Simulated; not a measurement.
Theory: DFT PBE, scalar-relativistic, plane waves, PAW. Plane waves to 420 eV, a 12×12×4 mesh through Γ for the 6-atom cell and 0.02 eV Gaussian smearing; no spin polarisation.

Formation energies are uncorrected and count from the elements' standard states at the same level.

Task: Give a relaxed trial structure of a trigonal semiconductor that holds O and 2 more elements, with a gap near 1.9 eV, a formation energy near −2.20 eV/atom and a density near 3.66 g/cm³, in a cell of 6 atoms. Its symmetry should be P3m1 (No. 156).

Result: Mg2ZnO3, space group P3m1 (No. 156). Mg on its first site is surrounded by 4 O at 1.99–2.00 Å; around Mg on its second site lie 4 O at 1.99–2.00 Å; Zn is surrounded by 4 O at 2.00–2.01 Å; O on its first site is surrounded by 1 Mg at 1.99 Å and 3 Zn at 2.01 Å; 2 more sites not described.

```cif
data_structure
_symmetry_space_group_name_H-M 'P3m1'
_symmetry_Int_Tables_number 156
_cell_length_a 3.2664
_cell_length_b 3.2664
_cell_length_c 7.9624
_cell_angle_alpha 90.000
_cell_angle_beta 90.000
_cell_angle_gamma 120.000
_cell_volume 73.57
loop_
_atom_site_label
_atom_site_type_symbol
_atom_site_symmetry_multiplicity
_atom_site_Wyckoff_symbol
_atom_site_fract_x
_atom_site_fract_y
_atom_site_fract_z
_atom_site_occupancy
Mg1 Mg 1 c 0.66667 0.33333 0.33479 1
Mg2 Mg 1 b 0.33333 0.66667 0.66877 1
Zn1 Zn 1 a 0.00000 0.00000 0.99748 1
O1 O 1 c 0.66667 0.33333 0.08444 1
O2 O 1 b 0.33333 0.66667 0.41765 1
O3 O 1 a 0.00000 0.00000 0.74688 1
```

| Quantity | Value |
| --- | --- |
| Volume per atom | 12.26 Å³ |
| Density | 3.66 g/cm³ |
| Formation energy | −2.202 eV/atom |
| Gap on the 12×12×4 mesh of the 6-atom cell | 1.91 eV |

The structure comes from a generated guess, relaxed at this level; another structure or a mixture of phases may lie lower. The answer needn't be unique; the calculation gave this one.

Kohn–Sham gaps at this level usually fall short of measured ones. A structure relaxed within its symmetry needn't be a true minimum. Another cell of Mg2ZnO3 relaxed alike, in I4/mmm, lies 15 meV/atom lower, so this cell isn't the stable form at this level.

Wall time of the runs with 6 atoms in the input, where recorded: PBE single point, 1.3 s; PBE cell relaxation (2 runs), 18 to 47 s each. They ran on one thread of Intel Xeon 6975P-C (Granite Rapids). Launch command: `dft run input.yaml --threads 1 --pin off --max-ram 2560MiB --backend cpu --events-out ev --progress --plain --runs-dir out`. The times give a sense of scale, and aren't a controlled comparison. The hosts were shared with other jobs. The program was a development build.
